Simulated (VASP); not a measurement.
## From VASP inputs to the unnamed code: CsI (strained CsCl)

INCAR

```
NSW = 0
ISIF = 2
METAGGA = R2SCAN
SIGMA = 0.01
PREC = Accurate
LREAL = .FALSE.
LCHARG = .FALSE.
NBANDS = 15
ALGO = Normal
IBRION = -1
LASPH = .TRUE.
ENCUT = 520
LWAVE = .FALSE.
ISMEAR = 0
EDIFF = 1E-7
NELM = 120
```

KPOINTS

```
KPOINTS created by Atomic Simulation Environment
0
Gamma
6 6 6
0 0 0
```

KPOINTS_OPT

```
special points
4
Reciprocal
0.0000000000 0.0000000000 0.0000000000 1
0.0000000000 0.5000000000 0.0000000000 1
0.5000000000 0.5000000000 0.0000000000 1
0.5000000000 0.5000000000 0.5000000000 1
```

POSCAR

```
Cs I
 1.0000000000000000
     4.6081405141999996    0.0000000000000000    0.0000000000000000
     0.0000000000000000    4.6081405141999996    0.0000000000000000
     0.0000000000000000    0.0000000000000000    4.4298054763000003
 Cs  I
   1   1
Cartesian
  0.0000000000000000  0.0000000000000000  0.0000000000000000
  2.3040702570999998  2.3040702570999998  2.2149027381499997
```

VASP ran with the recommended PBE PAW datasets (16 valence electrons in the cell).

**Question.** Write an unnamed-code input for this cell and level of theory.

**Answer.** 

```yaml
crystal:
  lattice:
    - [4.6081405142, 0.0, 0.0]
    - [0.0, 4.6081405142, 0.0]
    - [0.0, 0.0, 4.4298054763]
  atoms:
    - { symbol: Cs, position: [0.0, 0.0, 0.0] }
    - { symbol: I, position: [0.5, 0.5, 0.5] }
kpoints:
  mp_grid: { grid: [6, 6, 6] }
  band_path:
    path: [[0.0, 0.0, 0.0], [0.0, 0.5, 0.0], [0.5, 0.5, 0.0], [0.5, 0.5, 0.5]]
    npoints: 1
hamiltonian:
  xc: r2scan
scf:
  occupations: { method: fixed }
  n_extra_bands: 4
output:
  forces: true
  stress: true
  eigenvalues: true
  write_density: true
  write_potential: true
  elf: true
  volumetric_format: npy
```

Other inputs would serve too.

```
                              VASP  unnamed
gap between bands v and c  4.40 eV  4.42 eV
         least direct gap  4.48 eV  4.50 eV
                 pressure  0.6 GPa  0.6 GPa
```

The two codes use different PAW datasets and cutoffs. VASP's cell holds 16 valence electrons and the unnamed code's 26. The unnamed code's stress includes a Pulay correction; VASP's doesn't.

The r2SCAN single point behind this (2 atoms in its input) took 3 min of wall time on one MPI rank of Intel Xeon Platinum 8488C. The command was `mpirun -np 1 vasp_std`. The host was shared with other jobs, which can slow a run.
